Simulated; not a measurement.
# Cutoff convergence: GdCu5

System: GdCu₅, a cell derived from the structure in space group 191 by a strain and random displacements, 12 atoms in the cell.

```xyz
12
Lattice="-0.1685 0.0005 8.0757 5.1001 -0.0195 -0.1044 -2.5670 4.3598 0.0525" Properties=species:S:1:pos:R:3 pbc="T T T"
Gd    3.8329    0.2680    6.4230
Cu    0.3446    2.5487    0.4187
Cu    1.4423    1.8199    6.4402
Cu    2.9415    2.4573    0.3312
Cu   -1.0863    3.1576    6.5056
Cu    1.5142    0.2606    0.4401
Gd    4.0944    0.2652    2.4235
Cu    0.1457    2.4808    4.4217
Cu    1.5950    1.7888    2.4650
Cu    2.6604    2.3824    4.3791
Cu   -1.0585    3.2083    2.4849
Cu    1.4131    0.2198    4.3710
```

Method: development build, r²SCAN, plane waves, PAW datasets (generated soft set 1).

k-mesh 1×3×3 Γ-centred; Fermi–Dirac smearing of 0.15 eV; starting moments Gd1 7, Gd7 7 μB; no spin–orbit coupling.

At 750 eV the pressure at a fixed basis is -0.62 GPa. Another run of the series gave -0.71 GPa at a fixed basis and an energy +5.3 meV/atom from the top run.

Question: Which cutoff did it use?
A. 560 eV
B. 500 eV
C. 640 eV
D. 300 eV
E. 450 eV
F. 400 eV
G. 325 eV
H. 375 eV
I. 425 eV
J. 350 eV

Answer: F. The series:

| cutoff (eV) | E − E(top) (meV/atom) | pressure at fixed basis (GPa) | corrected pressure (GPa) | rms force change (meV/Å) |
| --- | --- | --- | --- | --- |
| 300 | 153.2 | -16.40 | 0.24 | 17.5 |
| 325 | 42.2 | -5.50 | -0.29 | 8.4 |
| 350 | 12.5 | -1.70 | -0.49 | 4.6 |
| 375 | 6.7 | -0.78 | -0.55 | 3.0 |
| 400 | 5.3 | -0.71 | -0.57 | 2.1 |
| 425 | 4.0 | -0.75 | -0.59 | 1.6 |
| 450 | 2.7 | -0.75 | -0.60 | 1.0 |
| 500 | 1.1 | -0.66 | -0.60 | 0.5 |
| 560 | 0.6 | -0.62 | -0.60 | 0.2 |
| 640 | 0.3 | -0.61 | -0.60 | 0.1 |
| 750 | 0.0 | -0.62 | -0.60 | 0.0 |

The k-mesh is coarse, so these values belong to this mesh and can lie far from the converged ones. With an open f shell the self-consistent state may not be the lowest one.
